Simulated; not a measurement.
# NaFeO2: the cost of one run

Method: DFT PBE+U (U_eff = 4 eV on Fe 3d), scalar-relativistic, plane waves, PAW.

The COD entry's cell or inner coordinates are ideal or old and differ from later refinements, so a difference from it is no clean test against experiment.

These runs use a low cutoff (300 eV) and a coarse mesh on purpose, to show what cheap settings give: their numbers aren't properties of the material.

### Step 1. The system as given

The structure is trigonal, space group R-3m (No. 166). The conventional cell has a = 3.019 Å, b = 3.019 Å, c = 15.934 Å, α = 90.00°, β = 90.00°, γ = 120.00°. Around Na (site symmetry -3m) lie 6 O at 2.49 Å. Fe (site symmetry -3m) is surrounded by 6 O at 1.95 Å. O (site symmetry 3m) is surrounded by 3 Fe at 1.95 Å and 3 Na at 2.49 Å.

Structure file:

```
CELL_PARAMETERS angstrom
1.50937 0.87143 5.31136
-1.50937 0.87143 5.31136
0.00000 -1.74287 5.31136
ATOMIC_POSITIONS crystal
Na 0.00000 0.00000 0.00000
Fe 0.50000 0.50000 0.50000
O 0.77800 0.77800 0.77800
O 0.22200 0.22200 0.22200
```

The moments start at Fe 5.00 μB.

### Step 2. First run, at the start cell

input.yaml

```yaml
crystal:
  lattice:
    - [1.5093688722, 0.8714345246, 5.311356463]
    - [-1.5093688722, 0.8714345246, 5.311356463]
    - [0.0, -1.7428690493, 5.311356463]
  atoms:
    - { symbol: Na, position: [0.0, 0.0, 0.0] }
    - { symbol: Fe, position: [0.5, 0.5, 0.5], spin: 5.0 }
    - { symbol: O, position: [0.778, 0.778, 0.778] }
    - { symbol: O, position: [0.222, 0.222, 0.222] }
basis:
  ecutwfc: 300
  ecutrho_ratio: 4
kpoints:
  mp_grid: { grid: [5, 5, 5] }
hamiltonian:
  xc: pbe
  hubbard: { sites: [{ species: Fe, l: d, u_eff: 4.0 }] }
scf:
  occupations: { method: gaussian, width: 0.05 }
output:
  forces: true
  stress: true
  eigenvalues: true
  populations: true
  hubbard: { sites: [{ species: Fe, l: d }] }
magnetization:
  spin_polarized: true
```

The run is started by

```sh
$ dft run input.yaml --threads 2 --pin off --max-ram 5120MiB --backend cpu --events-out ev --progress --plain --runs-dir out
```

What time and memory should one allow on 2 threads of Arm Neoverse V1, shared host?

About 2.9 s, with a peak of 0.31 GiB.
